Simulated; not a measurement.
The calculation used DFT PBE, scalar-relativistic, plane waves, PAW. Settings: cutoff 420 eV, Γ-centred meshes spaced at most about 0.3 Å⁻¹, and about 0.25 Å⁻¹ or finer for metals (2π included), Gaussian smearing. Collinear spin in cells that started with moments and kept them past the coarse steps, no spin elsewhere.

All energies are static (0 K, no zero-point motion).

Two forms of TaAlO₄ were relaxed alike.

A. (no spin)

```
CELL_PARAMETERS angstrom
3.56919 0.00000 0.00000
-1.78460 3.09101 0.00000
0.00000 0.00000 5.18427
ATOMIC_POSITIONS crystal
Ta 0.00000 0.00000 0.50000
Al 0.00000 0.00000 0.00000
O 0.33333 0.66667 0.72991
O 0.33333 0.66667 0.27009
O 0.66667 0.33333 0.72991
O 0.66667 0.33333 0.27009
```

B. (site moments O 1.9 μB)

```
CELL_PARAMETERS angstrom
6.38844 0.00000 0.00000
-3.19422 5.53255 0.00000
0.00000 0.00000 2.76769
ATOMIC_POSITIONS crystal
Ta 0.00000 0.00000 0.00000
Al 0.66667 0.33333 0.00000
O 0.33333 0.66667 0.00000
O 0.73764 0.86882 0.50000
O 0.13118 0.86882 0.50000
O 0.13118 0.26236 0.50000
```

Task: Which form is favoured at zero pressure, and by what margin per atom?

Result: B is lower, by 249 meV/atom. A has space group P6/mmm (No. 191), 9.5 Å³/atom and no gap on its mesh; B has space group P-6m2 (No. 187), 16.3 Å³/atom and no gap. Counting O atoms around Al and Ta (those within 1.25 times the shortest such distance or 1.15 times the sum of covalent radii; the shortest distance is added where it is long for a bond), A has Ta 12, Al 12 from 2.5 Å and B has Ta 6, Al 15 from 3.5 Å. Their magnetic states differ too, which can make part of the margin. The lower one is the more open, so pressure narrows the difference. Both come from invented guesses. A third cell relaxed alike, in Pmmm, lies 0.83 eV/atom below the lower of the two. The part of the Crystallography Open Database at hand lists TaAlO4 in space groups No. 12, 60; no cell shown has one of them.

These runs have no spin–orbit coupling, which can matter for Ta. The magnetic state reached may not be the lowest. Cells relaxed within their symmetry can be saddle points. Some structure types and database cells were kept out of the candidates from the start, so a known form may be missing.

Timing: 3 of the runs behind this (PBE cell relaxation; inputs of 6 atoms) took 53 s to 7.7 min of wall time each, on one thread of Intel Xeon at 2.7 GHz. Launch command: `dft run input.yaml --threads 1 --pin off --max-ram 2560MiB --backend cpu --events-out ev --progress --plain --runs-dir out`. The hosts were shared with other jobs. The program was a development build.
